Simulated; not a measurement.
Method: DFT PBE, scalar-relativistic, plane waves, PAW, and for the lanthanide a 4f-in-core norm-conserving potential. All cells share a 660 eV cutoff and Γ-centred k meshes spaced about 0.3 Å⁻¹ or finer (0.25 for metals, 2π included). No spin polarisation in the final relaxations.

Temperature and zero-point effects are left out. All come from trial cells, and lower structures may exist.

Problem. These unrelaxed guesses for Pr4Hg are each relaxed within their symmetry. Order them by the energy at which they end, lowest first.
A.

```xyz
5
Lattice="3.6088 0.0000 0.0000 -1.8044 3.1253 0.0000 0.0000 0.0000 11.6042" Properties=species:S:1:pos:R:3 pbc="T T T"
Pr    0.0000    2.0836   10.0475
Pr    0.0000    2.0836    4.3724
Pr    1.8044    1.0418    1.5566
Pr    1.8044    1.0418    7.2318
Hg    0.0000    0.0000    0.0000
```

B.

```xyz
5
Lattice="4.1245 -4.3310 0.0000 4.1245 4.3310 0.0000 0.0000 0.0000 3.7037" Properties=species:S:1:pos:R:3 pbc="T T T"
Pr    4.1245   -2.6904    1.8518
Pr    4.1245    2.6904    1.8518
Pr    2.3526    0.0000    0.0000
Pr    5.8964    0.0000    0.0000
Hg    0.0000    0.0000    0.0000
```

C.

```xyz
5
Lattice="4.0290 -4.8317 0.0000 4.0290 4.8317 0.0000 0.0000 0.0000 3.6714" Properties=species:S:1:pos:R:3 pbc="T T T"
Pr    4.0290   -2.2491    1.8357
Pr    2.2849    0.0000    0.0000
Pr    5.7731    0.0000    0.0000
Pr    4.0290    2.2491    1.8357
Hg    4.0290    0.0000    1.8357
```

Solution. A (ends in P-3m1, 0 meV/atom), C (ends in Cmmm, 148 meV/atom), B (ends in Cmmm, 181 meV/atom).

These runs have no spin–orbit coupling, which can matter for Hg. Cells relaxed within their symmetry can be saddle points. Some structure types and database cells were kept out of the candidates from the start, so a known form may be missing.

The lanthanide is trivalent by construction, without f bands, f moments or other valences.

Time and hardware: 6 of the runs behind this (PBE cell relaxation; inputs of 5 atoms) took 44 s to 4.7 min of wall time each (median 2.3 min), on one thread of Intel Xeon 6975P-C (Granite Rapids). Launch command: `dft run input.yaml --threads 1 --pin off --max-ram 2816MiB --backend cpu --events-out ev --progress --plain --runs-dir out`. The hosts were shared, so the times are rough. The program was a development build.
